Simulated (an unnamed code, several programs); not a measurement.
Ca₃SnO built on the antiperovskite prototype, relaxed with r2SCAN in the unnamed code (plane waves, PAW): it is cubic, Pm-3m (No. 221); conventional cell a = 4.817 Å, 22.36 Å³ an atom. Around Sn lie 12 Ca at 3.41 Å; around O lie 6 Ca at 2.41 Å; around Ca lie 2 O at 2.41 Å and 4 Sn at 3.41 Å. The cell was then scaled with its shape and fractional coordinates held. No spin polarisation and no zero-point or thermal motion; the cell was built from a prototype and may be hypothetical.

```tsv
V (Å³/atom)	E (meV/atom)
21.019	17.06
22.361	0.00
23.032	3.50
23.703	13.55
```

Problem. Pass a cubic E = c₀ + c₁u + c₂u² + c₃u³, with u = V − 22.529 Å³, through these points.

Solution. c₀ = 0.20, c₁ = +2.592, c₂ = 8.192, c₃ = -0.6082 (meV and Å³).

Problem. Where is the minimum, and what bulk modulus follows?

Solution. dE/du = 0 at u = -0.155, so V₀ = 22.37 Å³. B = V₀ d²E/dV² = 22.37 × (2c₂ + 6c₃u) = 22.37 × 16.951 = 379 meV/Å³, and 1 meV/Å³ is 0.16022 GPa: 61 GPa. A third-order Birch-Murnaghan fit to all five points gives 22.37 Å³ and 60 GPa.

Problem. Predict the energy and the pressure at the withheld volume, 21.690 Å³.

Solution. With u = -0.839: E ≈ 4.15 meV and P = −dE/dV ≈ +1.99 GPa. The run gives 4.12 meV and, from its stress, +1.99 GPa.

Time and hardware: 5 of the runs behind this (r2SCAN single point; inputs of 5 atoms) took 1.6 to 1.7 s of wall time each (median 1.7 s), on 2 threads of Intel Xeon 6975P-C (Granite Rapids). Launch command: `dft run input.yaml --threads 2 --pin off --max-ram 3686MiB --backend cpu --events-out ev --progress --plain --runs-dir out`. The hosts were shared, so the times are rough. The unnamed code was a development build.
